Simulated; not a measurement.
Level of theory: DFT PBE, scalar-relativistic, plane waves, PAW. All cells share a 420 eV cutoff and Γ-centred k meshes spaced about 0.3 Å⁻¹ or finer (0.25 for metals, 2π included). No spin polarisation.

These are static total energies at zero pressure.

Two forms of Ge5W2 were relaxed alike.

A.

```yaml
crystal:
  lattice:
    - [2.44983, -7.20002, 0.00000]
    - [2.44983, 7.20002, 0.00000]
    - [0.00000, 0.00000, 4.93106]
  atoms:
    - { symbol: Ge, position: [0.16671, 0.83329, 0.50000] }
    - { symbol: Ge, position: [0.83329, 0.16671, 0.50000] }
    - { symbol: Ge, position: [0.64431, 0.35569, 0.00000] }
    - { symbol: Ge, position: [0.35569, 0.64431, 0.00000] }
    - { symbol: Ge, position: [0.00000, 0.00000, 0.00000] }
    - { symbol: W, position: [0.16854, 0.83146, 0.00000] }
    - { symbol: W, position: [0.83146, 0.16854, 0.00000] }
```

B.

```yaml
crystal:
  lattice:
    - [4.01295, 0.00000, 0.00000]
    - [-2.00648, 3.47532, 0.00000]
    - [0.00000, 0.00000, 9.74331]
  atoms:
    - { symbol: Ge, position: [0.00000, 0.00000, 0.50000] }
    - { symbol: Ge, position: [0.33333, 0.66667, 0.64868] }
    - { symbol: Ge, position: [0.66667, 0.33333, 0.35132] }
    - { symbol: Ge, position: [0.33333, 0.66667, 0.20126] }
    - { symbol: Ge, position: [0.66667, 0.33333, 0.79873] }
    - { symbol: W, position: [0.33333, 0.66667, 0.93255] }
    - { symbol: W, position: [0.66667, 0.33333, 0.06745] }
```

Task: Which is lower in energy, and by how much?

Result: B is lower, by 59 meV/atom. A has space group Cmmm (No. 65), 24.9 Å³/atom and no gap on its mesh; B has space group P-3m1 (No. 164), 19.4 Å³/atom and no gap. Counting Ge atoms around W (those within 1.25 times the shortest such distance or 1.15 times the sum of covalent radii, 1.27 where that leaves under three), A has W 6 and B has W 5. The denser one is the lower, and pressure would at first widen the difference. Even the lower one lies +0.36 eV/atom against the reference forms of the elements (uncorrected), so neither is stable at this level. Both come from trial cells of a structure search, whose lowest cell (I4/mmm, 16.7 Å³/atom) lies 84 meV/atom below the lower of the two.

These runs have no spin–orbit coupling, which can matter for W. With atoms moved at random, B came back. A had no clear such test and can be a saddle point. Some structure types and database cells were kept out of the candidates from the start, so a known form may be missing.

Timing: 3 of the runs behind this (PBE cell relaxation; inputs of 7 atoms) took 4.2 to 8.1 min of wall time each, on one thread of Arm Neoverse V2. Launch command: `dft run input.yaml --threads 1 --pin off --max-ram 2560MiB --backend cpu --events-out ev --progress --plain --runs-dir out`. The hosts were shared with other jobs. The program was a development build.
